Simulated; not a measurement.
# A free layer of Zr2CCl2

One table from this session's results is given with a row withheld; the runs are named, their logs left out.

Computed with an electronic-structure code (DFT PBE+D3(BJ), scalar-relativistic, plane waves, PAW, unless a step's input says otherwise).

## The starting structure

Symmetry: P-3m1, No. 164, trigonal system. The conventional cell has a = 3.347 Å, b = 3.347 Å, c = 36.362 Å, α = 90.00°, β = 90.00°, γ = 120.00°. Around Zr (site symmetry 3m) lie 3 C at 2.31 Å and 3 Cl at 2.66 Å. Around C (site symmetry -3m) lie 6 Zr at 2.31 Å. Cl (site symmetry 3m) has 3 Zr at 2.66 Å as nearest neighbours.

As a file:

```cif
data_structure
_symmetry_space_group_name_H-M 'P 1'
_symmetry_Int_Tables_number 1
_cell_length_a 3.3474
_cell_length_b 3.3474
_cell_length_c 36.3617
_cell_angle_alpha 90.000
_cell_angle_beta 90.000
_cell_angle_gamma 120.000
_cell_volume 352.85
loop_
_atom_site_label
_atom_site_type_symbol
_atom_site_fract_x
_atom_site_fract_y
_atom_site_fract_z
_atom_site_occupancy
Zr1 Zr 0.33333 0.66667 0.50208 1
Zr2 Zr 0.66667 0.33333 0.43297 1
C1 C 0.00000 0.00000 0.46753 1
Cl1 Cl 0.00000 0.00000 0.55229 1
Cl2 Cl 0.00000 0.00000 0.38276 1
```

The sheet was relaxed beforehand at this level: -10786.3463 eV a cell, work function 4.15 eV.

Set-up of the first run:

File input.yaml:

```yaml
crystal:
  lattice:
    - [3.41436506, 0.0, 0.0]
    - [-1.70718253, 2.9569268797, 0.0]
    - [0.0, 0.0, 36.3616797528]
  atoms:
    - { symbol: Zr, position: [0.3333333333, 0.6666666667, 0.5020847059] }
    - { symbol: Zr, position: [0.6666666667, 0.3333333333, 0.4329656062] }
    - { symbol: C, position: [0.0, 0.0, 0.467525156] }
    - { symbol: Cl, position: [0.0, 0.0, 0.552288346] }
    - { symbol: Cl, position: [0.0, 0.0, 0.382761966] }
  periodic: [true, true, false]
basis:
  ecutwfc: 420
kpoints:
  mp_grid: { grid: [12, 12, 1] }
  band_path:
    path:
      - [0, 0, 0]
      - [0.5, 0, 0]
      - [0.333333333333, 0.333333333333, 0]
      - [0, 0, 0]
    npoints: 8
hamiltonian:
  xc: pbe
  dispersion: d3bj
scf:
  occupations: { method: gaussian, width: 0.1 }
output:
  forces: true
  stress: true
  eigenvalues: true
relax:
  adjacent_minimum: "off"
  f_tol: 0.01
  max_steps: 40
```

Among the steps run: Biaxial strain: +2 %; -2 % Biaxial strain; +4 % Biaxial strain; Biaxial strain: -4 %; Biaxial strain: +7 %.

One of the session's tables, all rows but one given; the rest of the session is left out.

It belongs to the step «Response to biaxial strain». 

| strain (%) | energy (meV/cell) | thickness (Å) |
| --- | --- | --- |
| -4 | 242.5 | 6.315 |
| -2 | 55.9 | 6.238 |
| 0 | 0.0 | 6.164 |
| +2 | ? | ? |
| +4 | 213.8 | 6.037 |
| +7 | 625.0 | 5.968 |

**Question.** Estimate the row for strain (%) = +2.

Worked estimate for «energy (meV/cell)». A straight line through the neighbours (0, 0.0) and (4, 213.8) gives 0.0 + (213.8 − 0.0) × (2 − 0) / (4 − 0) = 106.9; a parabola fitted to 4 rows on both sides gives 57.3.

As computed: energy (meV/cell): 55.6; thickness (Å): 6.099. In «energy (meV/cell)» the line misses by +51.3 and the parabola by +1.7.

To keep in mind: Warnings in the runs' records: stress scf threshold loose.

Cost: 8 of the runs behind this (inputs of 5 atoms) took 31 to 87 s of wall time each (median 58 s), on one thread (processor not recorded). Of these: PBE+D3(BJ) cell relaxation, 31 s; PBE+D3(BJ) relaxation (5 runs), 47 to 71 s each; PBE+D3(BJ) single point, 87 s. Each time covers all that its run computed. The program was a development build.
